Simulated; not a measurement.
## Formation energy of TiS

```xyz
2
Lattice="3.2208 0.0000 0.0000 -1.6104 2.7893 0.0000 0.0000 0.0000 3.1851" Properties=species:S:1:pos:R:3 pbc="T T T"
Ti    1.6104    0.9298    0.0000
S     0.0000    0.0000    1.5925
```

The cell comes from a relaxation on PAW files under the same functional, begun from a database entry that needn't be the ground state.

All numbers are PBEsol results (scalar-relativistic) from the program, with a Γ-centred 15×15×13 k mesh, Fermi–Dirac smearing of 0.05 eV, no spin polarisation. Methods: LAPW: all electrons, basis error target 0.5 meV/atom; PAW: frozen-core files, cutoff 420 eV; crystal datasets: all electrons, by PAW datasets that the program makes for each cell.

The elements are taken as S S6 rings, Ti hcp, each relaxed on PAW files under the same functional and computed by the same method as the compound; zero-point and thermal terms are left out. The functional lacks long-range dispersion, which matters for the layered or molecular reference states. S6 rings stand in for α-S8.

The PAW files were made under PBE.

Question: What is the formation energy by LAPW, and how far do the other methods lie from it?

Answer: -1.666 eV/atom; PAW -1.2 meV/atom; crystal datasets +0.1 meV/atom. The compound is bound against these elements; other compounds of the system weren't compared.

Question: Give the LAPW value for one formula unit in kJ/mol.

Answer: -1.666 eV/atom × 2 atoms × 96.485 kJ/(mol·eV) = -321.5 kJ/mol, at zero temperature and without zero-point motion.

Time and hardware: 3 timed runs behind this (inputs of 2 atoms) took 7.8 to 37 s of wall time each, on one thread of Arm Neoverse V2. Launch command: `dft run input.yaml --threads 1 --pin off --max-ram 2048MiB --backend cpu --events-out ev --progress --plain --runs-dir out`. The hosts were shared, so the times are rough. The program was a development build.
